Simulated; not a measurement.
## Notes on ZnAu

```yaml
crystal:
  lattice:
    - [2.84335, 0.00000, 0.00000]
    - [0.00000, 2.84335, 0.00000]
    - [0.00000, 0.00000, 3.41003]
  atoms:
    - { symbol: Zn, position: [0.00000, 0.00000, 0.00000] }
    - { symbol: Au, position: [0.50000, 0.50000, 0.50000] }
```

Single point with PBEsol, no spin polarisation. Cutoff 420 eV, PAW datasets, 12×12×10 Γ-centred k mesh, fermi-dirac filling (width 0.1 eV).

**Stress.** The pressure is 20.3 GPa (compression positive), so with the atoms held at these fractions the cell would first expand. The principal stresses 18.8, 21.1, 21.1 GPa differ, so its shape would change too.
**Contacts.** Zn–Au at 2.64 Å: least valence density 0.32 e/Å³ and ELF 0.24 there. Zn–Zn at 2.84 Å: least valence density 0.20 e/Å³ and ELF 0.25 there. Au–Au at 2.84 Å: least valence density 0.34 e/Å³ and ELF 0.24 there. These are pseudo-fields; inside the PAW spheres they differ from the all-electron ones.
**Forces.** The forces vanish by the symmetry of the sites.
**Charges.** Bader charges in e: Zn +0.56, Au -0.56. In the mean Zn gives up most and Au takes most.
**Electronic structure.** It is a metal, with about 0.5 states/eV a cell as the mean within 0.25 eV of the Fermi level.

Origin: a known structure type with other elements, at an estimated volume, so it need not be a known compound. Caveats: atoms or cell far from equilibrium.

The run behind this (2 atoms in its input) took 39 s of wall time on one thread (processor not recorded). The program was a development build.
